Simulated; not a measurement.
## ZrS2 in the CdI2-type structure

The computed numbers are results of PBE, scalar-relativistic (no spin polarisation) in a plane-wave PAW code at 420 eV, 10×10×6 k-mesh, Gaussian smearing of 0.05 eV; PAW files: the program's generated set soft_2.

```
Zr S
1.0
     3.68518    0.00000    0.00000
    -1.84259    3.19146    0.00000
     0.00000    0.00000    6.75780
Zr S
1 2
Direct
  0.00000 0.00000 0.00000
  0.33333 0.66667 0.21432
  0.66667 0.33333 0.78568
```

The compound is reported in the structure type of the start.

Path: Γ–M–K–Γ–A–L–H–A | L–M | H–K, with Γ = (0.000, 0.000, 0.000), M = (0.500, 0.000, 0.000), K = (0.333, 0.333, 0.000), A = (0.000, 0.000, 0.500), L = (0.500, 0.000, 0.500), H = (0.333, 0.333, 0.500) in reciprocal vectors of the calculation's cell.

Levels between -4 and 4 eV from the Fermi level at the path's named points:
| point | below E_F (eV) | above E_F (eV) |
| --- | --- | --- |
| Γ | -3.18 -3.18 -0.96 -0.57 -0.57 | 1.12 1.12 1.94 |
| M | -3.17 -2.93 -2.76 -1.85 -1.53 | 0.68 2.79 3.07 |
| K | -3.72 -3.72 -3.65 -2.37 -2.37 -2.02 | 1.79 2.65 2.65 |
| A | -3.17 -3.17 -1.72 -0.59 -0.59 | 1.11 1.11 2.21 |
| L | -3.33 -2.95 -2.73 -1.52 -1.48 | 0.57 2.79 3.07 |
| H | -3.76 -3.76 -3.58 -2.29 -2.29 -2.15 | 1.83 2.52 2.52 |

(1) By these bands, is it a metal or an insulator, and if it has a gap, where are the band edges on this path?

Answer:

(1) An insulator with a gap of 1.14 eV on the path, the valence band topping at Γ and the conduction band bottoming at L; the smallest direct gap is 1.69 eV.

Formal charges Zr⁴⁺, S²⁻ balance and leave closed shells on every ion, so a band insulator is expected, and the gap is 1.14 eV.

Within 0.6 eV of the edges the projected states are 95 % S 3p at the top of the valence band and 75 % Zr 4d at the bottom of the conduction band. The lowest excitation takes an electron from S back to Zr, as in polar semiconductors.

It ran for 20 s on 2 threads of Arm Neoverse V2, on a shared host, peak memory 0.48 GiB.

Kohn–Sham gaps of semilocal functionals lie under measured ones, often by a third or more. The structure is built of weakly bound layers, and this functional has no dispersion term, so their spacing and all that hangs on it (volume, the soft elastic constants, low modes, dielectric constants) are poorly given.
